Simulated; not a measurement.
# Relaxation: AgI

input.yaml:

```yaml
crystal:
  lattice:
    - [0.0, 3.079919, 3.079919]
    - [3.079919, 0.0, 3.079919]
    - [3.079919, 3.079919, 0.0]
  atoms:
    - { symbol: Ag, position: [0.5, 0.5, 0.5] }
    - { symbol: I, position: [0.0, 0.0, 0.0] }
  symmetry: { tolerance: 0.0003 }
kpoints:
  mp_grid: { grid: [8, 8, 8], shift: [0, 0, 0] }
magnetization:
  spin_polarized: false
scf:
  occupations: { method: fermi_dirac }
  lower_state_search: "off"
hamiltonian:
  pseudopotentials: { kind: paw }
  xc: r2scan
basis:
  ecutwfc: 500
  fft_grid_basis: typed
relax:
  max_steps: 80
  cell: { p_target: 0.0 }
output:
  forces: true
  stress: true
  eigenvalues: true
  bader: true
  populations: true
  elf: true
  write_potential: true
  volumetric_format: npy
  dos:
    e_range: [-12, 8]
    de: 0.05
    projected: { site_lists: { Ag: [Ag], I: [I] } }
checkpoint:
  read: saved_state
```

Run with:

```bash
dft run input.yaml --threads 2 --pin off --max-ram 3584MiB --backend cpu --events-out ev --progress --plain --runs-dir out
```

Origin of the cell: a known structure type with other elements, at an estimated volume, so it need not be a known compound.

The smearing width isn't typed, so it takes its default of 0.1 eV.

The saved state is a converged single point of the same cell.

Steps («new basis» is an SCF on plane waves selected anew at the same cell):

```csv
step,ΔF (meV/atom),max force component (eV/Å),P (GPa),volume (Å³),SCF iterations,step was
1,0.0,0.000,-0.62,58.43,5,accepted
2,-1.1,0.000,0.04,57.41,5,accepted
3,-0.9,0.000,0.04,57.41,5,new basis
```

Step 1, with forces in eV/Å:

```xyz
2
Lattice="0.000 3.080 3.080 3.080 0.000 3.080 3.080 3.080 0.000" Properties=species:S:1:pos:R:3:forces:R:3 pbc="T T T" step=1
Ag    3.080    3.080    3.080    0.000    0.000    0.000
I     0.000    0.000    0.000    0.000    0.000    0.000
```

Step 3, with forces in eV/Å:

```xyz
2
Lattice="0.000 3.062 3.062 3.062 0.000 3.062 3.062 3.062 0.000" Properties=species:S:1:pos:R:3:forces:R:3 pbc="T T T" step=3
Ag    3.062    3.062    3.062    0.000    0.000    0.000
I     0.000    0.000    0.000    0.000    0.000    0.000
```

- Free energy lowered by: 0.9 meV/atom
- Volume change: -1.74 %
- Final pressure: 0.04 GPa
- Relaxation steps listed: 3
- Gap on the mesh: 1.19 eV

Caveats: no spin-orbit coupling, though heavy elements are present; the relaxation held the start's symmetry, so the end may be a saddle point.

It ran for 16 s on 2 threads of Arm Neoverse V1, with other jobs on the host, peak memory 0.51 GiB, from a saved density.
